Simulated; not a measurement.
# Relaxing KZnAu

Method: DFT PBE, scalar-relativistic, plane waves, PAW. Cutoff 420 eV, Γ-centred k mesh, Gaussian smearing, no spin polarisation in the final step.

The start puts KZnAu on the sites of a reported CrCoGe cell (P6_3/mmc, No. 194), with K in place of Cr, Zn in place of Co, Au in place of Ge, at a guessed volume.

```
K Zn Au
1.0
     4.96849    0.00000    0.00000
    -2.48425    4.30284    0.00000
     0.00000    0.00000    6.24704
K Zn Au
2 2 2
Direct
  0.00000 0.00000 0.00000
  0.00000 0.00000 0.50000
  0.33333 0.66667 0.25000
  0.66667 0.33333 0.75000
  0.33333 0.66667 0.75000
  0.66667 0.33333 0.25000
```

Cell and atoms relax at zero pressure; the relaxation can't lower the symmetry of the start.

The zero of energy is the elements' standard structures at the same level; no fitted shifts are applied.

**Question.** Which crystal results?

**Answer.** It keeps P6_3/mmc (No. 194), but not the shape of the type it started on. Conventional cell: a = 4.508 Å, c = 9.870 Å. K has 6 Au at 3.59 Å and 6 Zn at 3.59 Å; Zn is coordinated by 3 Au at 2.60 Å; Au has 3 Zn at 2.60 Å.

```cif
data_structure
_symmetry_space_group_name_H-M 'P6_3/mmc'
_symmetry_Int_Tables_number 194
_cell_length_a 4.5080
_cell_length_b 4.5080
_cell_length_c 9.8697
_cell_angle_alpha 90.000
_cell_angle_beta 90.000
_cell_angle_gamma 120.000
_cell_volume 173.70
loop_
_atom_site_label
_atom_site_type_symbol
_atom_site_symmetry_multiplicity
_atom_site_Wyckoff_symbol
_atom_site_fract_x
_atom_site_fract_y
_atom_site_fract_z
_atom_site_occupancy
K1 K 2 a 0.00000 0.00000 0.00000 1
Zn1 Zn 2 c 0.33333 0.66667 0.25000 1
Au1 Au 2 d 0.33333 0.66667 0.75000 1
```

**Question.** What are its volume, energy, density and gap?

**Answer.** The volume per atom is 28.95 Å³, the density is 5.76 g/cm³ and the energy over the elements is -0.23 eV/atom. The gap on the 12×12×4 mesh is 0 eV (a metal).

The final run used a 12×12×4 mesh on its 6-atom cell and 0.10 eV smearing. The k mesh leaves about 4 meV/atom of noise in metals. Spin–orbit coupling is left out. Symmetry constrained the relaxation, so the result can be a saddle point.

Cost: 3 runs of about 18 core-minutes in all, on Arm Neoverse V1 (shared hosts).